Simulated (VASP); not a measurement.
# TiSi₂: electric field gradients

TiSi₂, Cmcm (no. 63), 6 atoms in the cell. LDA, electric field gradients; PAW potentials Ti_sv, Si (LDA set).

## Input

INCAR:
```
GGA = CA
PREC = Accurate
ENCUT = 700
EDIFF = 1E-8
LREAL = False
LASPH = True
ALGO = Normal
NELM = 120
LWAVE = False
LCHARG = False
ISMEAR = 0
SIGMA = 0.02
LEFG = True
QUAD_EFG = 302 0
KPAR = 4
```

KPOINTS:
```
Automatic mesh
0
Gamma
  11 11 11
  0 0 0
```

POSCAR:
```
TiSi2
1.0
    1.7651050250     -6.7592815350      0.0000000000
    1.7651050250      6.7592815350      0.0000000000
    0.0000000000      0.0000000000      3.5651739700
Ti Si
2 4
Direct
    0.1031180800      0.8968819200      0.2500000000
    0.8968819200      0.1031180800      0.7500000000
    0.7503148200      0.2496851800      0.2500000000
    0.2496851800      0.7503148200      0.7500000000
    0.4417485500      0.5582514500      0.2500000000
    0.5582514500      0.4417485500      0.7500000000
```

Commands:
```
cat potpaw_LDA.64/Ti_sv/POTCAR potpaw_LDA.64/Si/POTCAR > POTCAR
mpirun -np 4 vasp_std > vasp.out
```

## Result

Field gradients:

| Atoms | Vzz (V/Å²) | Cq (MHz) | Asymmetry |
|---|---|---|---|
| Ti1, Ti2 | -9.18 | -6.71 | 0.23 |
| Si1, Si2 | -21.59 | – | 0.06 |
| Si3, Si4 | 41.68 | – | 0.19 |

Isotopes: Ti-47.

VASP 6.6.1 took 226 s on 4 cores (Intel Xeon Platinum 8488C (Sapphire Rapids)), a shared host.
